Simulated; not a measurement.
A generator proposed this cell of Ba3Tb.

```xyz
8
Lattice="3.5228 2.0339 6.3684 -3.5228 2.0339 6.3684 0.0000 -4.0677 6.3684" Properties=species:S:1:pos:R:3 pbc="T T T"
Ba   -0.9250    2.0339   11.1446
Ba   -2.2239    0.2158    7.9605
Ba    2.2239   -0.2158   11.1446
Ba    0.9250   -2.0339    7.9605
Ba    1.2989    1.8180    7.9605
Ba   -1.2989   -1.8180   11.1446
Tb    0.0000    0.0000    9.5526
Tb    0.0000    0.0000    0.0000
```

Theory: DFT PBE, scalar-relativistic, plane waves, PAW, and for the lanthanide a 4f-in-core norm-conserving potential. Settings: cutoff 690 eV, Γ-centred mesh 3×3×3 on the computed 8-atom cell, Gaussian smearing of 0.10 eV; no spin polarisation.

The zero of energy is the elements' standard structures at the same level; no fitted shifts are applied.

Q: Estimate its pressure, forces and energy as it stands.

A: The pressure is 13.7 GPa (the mean over three directions, positive in compression), the largest force is 1.65 eV/Å, and the energy is +1.38 eV/atom against the elements. The shortest distance is 2.74 Å.

Q: Is it a good guess?

A: A poor one: relaxing gains about 1.1 eV/atom (the start's value is from the coarse mesh, so the gain is rough) in 23 ionic steps and ends at +0.33 eV/atom on the finer mesh. The symmetry stays R-3c (No. 167). The volume per atom grows by 54.8 %, from 34.2 to 53.0 Å³. The shortest distance goes from 2.74 Å (Ba–Tb) to 3.76 Å (Ba–Ba). The ratio c/a of the conventional cell changes by a factor of 0.47. Conventional cell: a = 10.507 Å, c = 13.299 Å. Around Ba lie 2 Ba at 3.76 Å, 4 Tb at 4.17–4.23 Å and 8 Ba at 4.53–4.69 Å; Tb is surrounded by 12 Ba at 4.17–4.23 Å.

The last run used a 6×6×6 mesh for its 8-atom cell and Gaussian smearing of 0.10 eV. The relaxation can't lower the symmetry of the start, and the grade says only how near the guess is to its own end. A structure relaxed within its symmetry needn't be a true minimum. Another cell of Ba3Tb relaxed alike, in Fm-3m, lies 112 meV/atom lower, so this cell isn't the stable form at this level.

The lanthanide is trivalent by construction, without f bands, f moments or other valences. The reference runs of the other elements, and any phases without the lanthanide, used 420 eV, which shifts energies against them by under 10 meV/atom. The lanthanide's reference is the lowest of its hcp, dhcp and fcc cells.

Wall time of the runs, where recorded: PBE single point (8 atoms), 44 s; PBE cell relaxation (3 runs, 4 to 8 atoms), 5.1 to 28 min each. They ran on one thread of Intel Xeon at 2.5 GHz (Skylake/Cascade Lake). Launch command: `dft run input.yaml --threads 1 --pin off --max-ram 2560MiB --backend cpu --events-out ev --progress --plain --runs-dir out`. Each time covers all that its run computed. The hosts were shared with other jobs. The program was a development build.
